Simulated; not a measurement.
input.yaml

```yaml
crystal:
  lattice:
    - [3.529116765, 0.0, 0.0]
    - [0.0, 3.529116765, 0.0]
    - [0.0, 0.0, 3.529116765]
  atoms:
    - { symbol: Yb, position: [0.0, 0.0, 0.0] }
hamiltonian:
  xc: revpbe
  pseudopotentials:
    kind: paw
    paw:
      Yb: "pseudopotentials/Yb.paw"
basis:
  ecutwfc: 420
  fft_grid_basis: typed
kpoints:
  mp_grid: { grid: [10, 10, 10], shift: [0, 0, 0] }
magnetization:
  spin_polarized: false
scf:
  occupations: { method: fermi_dirac, width: 0.1 }
  lower_state_search: "off"
output:
  stress: true
```

Terminal output

```
Engine: dft, aarch64-unknown-linux-gnu
Pseudopotentials: kind: paw
Pseudopotential: Yb, paw, valence charge 24, recommended cutoff 420 eV (normal) 
Functional definition: revPBE
  parameter kappa = 1.245
  parameter beta = 0.06672455060314922
  exchange = pbe_x(kappa = kappa, mu = beta*pi^2/3)
  correlation = pbe_c(beta = beta)
Crystal: 1 atoms, lattice volume = 43.954 Å³
Basis set: ecut = 420 eV, 847 PW (Γ)
Bands: 16, of which v1, the nominal top of the filled ones, is band 12 counted from 1 (11 counted from 0)
Symmetry: 48 space group operations
Space group: Pm-3m (ITA 221), of the structure as read, at distance tolerance 3.5e-5 Å
k-points: 56 of 1000
Non-local potential: Yb, projectors of the file, l = 0: 3, l = 1: 2, l = 2: 2, l = 3: 3
PAW form: soft (Blöchl's): semilocal exchange-correlation on the pseudo side does not see the compensation charge
PAW frozen core: Yb, regenerated for the run's functional, and the local potential with it (the file was generated under x = pbe(κ = 0.804, μ = 0.2195149727645171), c = pbe(β = 0.06672455060314922))
PAW one-centre angular grid: Yb, 590 points (default); XC on 64 Gauss nodes
Initial density: superposition of atomic densities (neutral atoms: chi_scale 0, normalization atom), corrected by the library's trained network
Initial wavefunctions: pseudopotential atomic-orbital guess
Functional: x = revpbe(κ = 1.245, μ = 0.2195149727645171), c = pbe(β = 0.06672455060314922)
SCF iter   1: F=—  HF=-13803.247282 eV  |F-HF|=—  |Δ(HF+E_count)|=         —  Δρ=1.42e-2  dr2=7.64e-2  ethr=1.77e-3  ⟨swp⟩=5.3  Hψ=4253  notcnv=0
SCF iter   2: F=—  HF=-13803.229762 eV  |F-HF|=—  |Δ(HF+E_count)|=   1.75e-2  Δρ=6.09e-3  dr2=1.50e-2  ethr=3.19e-4  ⟨swp⟩=2.0  Hψ=1941  notcnv=0
SCF iter   3: F=—  HF=-13803.226933 eV  |F-HF|=—  |Δ(HF+E_count)|=   2.83e-3  Δρ=3.30e-3  dr2=4.37e-3  ethr=6.25e-5  ⟨swp⟩=1.1  Hψ=925  notcnv=0
SCF iter   4: F=—  HF=-13803.225988 eV  |F-HF|=—  |Δ(HF+E_count)|=   9.45e-4  Δρ=4.17e-4  dr2=8.04e-5  ethr=1.82e-5  ⟨swp⟩=1.8  Hψ=1020  notcnv=0
SCF iter   5: F=—  HF=-13803.226015 eV  |F-HF|=—  |Δ(HF+E_count)|=   2.72e-5  Δρ=1.48e-4  dr2=1.61e-5  ethr=3.35e-7  ⟨swp⟩=2.1  Hψ=1571  notcnv=0
SCF iter   6: F=—  HF=-13803.226010 eV  |F-HF|=—  |Δ(HF+E_count)|=   4.88e-6  Δρ=4.94e-5  dr2=1.74e-6  ethr=6.71e-8  ⟨swp⟩=2.4  Hψ=1434  notcnv=0
SCF iter   7: F=-13803.226010 eV  HF=-13803.226010 eV  |F-HF|=2.30e-8  |Δ(HF+E_count)|=   4.11e-7  Δρ=8.97e-6  dr2=4.74e-8  ethr=4.17e-10  ⟨swp⟩=4.8  Hψ=4604  notcnv=0
SCF 1 converged in 7 iterations: F = -13803.226010 eV  dr2 = 4.74e-8
SCF converged after 7 iterations
Free energy (F): -13803.226010 eV
Harris-Foulkes:  -13803.226010 eV  (|F-HF|=2.30e-8)
Internal energy: -13803.144378 eV  (E = F + TS)
E sigma→0 (E₀):  -13803.185194 eV
Entropy (-TS):   -0.081632 eV (-81.632 meV/atom)
Fermi energy:    8.308084 eV
--- Per-component energies (eV) ---
  E_band       = -60.759842
  E_kinetic    = 350.578496
  E_local      = -6816.595802  (includes V_loc(G=0)·N_el)
  E_nonlocal   = 555.041267
  E_hartree    = 2969.264726
  E_xc         = -161.590334
  E_vxc        = -200.601052  (∫ρ·V_xc dr)
  E_paw        = -7365.604592  (= ΣΔE_a)
  E_vpaw       = 112.311190  (= ΣTr[D̂ρ^β])
  E_aug_tail   = 0.000003  (compensation charges beyond the density's cutoff)
  E_ewald      = -3334.134628
  E_core_change = -0.103513  (= ΣΔE_core)
  E_smearing   = -0.081632  (= −TS)
  E_closure    = -0.000000  (closes the sum)
  Σ components = -13803.226010   (vs F -13803.226010, Δ=0.00e0)
--- Stress (GPa, compression-positive) ---
       -0.402472      -0.000000       0.000000
       -0.000000      -0.402472       0.000000
        0.000000       0.000000      -0.402472
  P = ⅓ Tr σ = -0.4025 GPa (-4.025 kbar)
```

Cost: the revPBE equation of state behind this needed 1.2 s on 2 threads of Arm Neoverse V1. The host was shared, so the time is rough. The program was a development build.
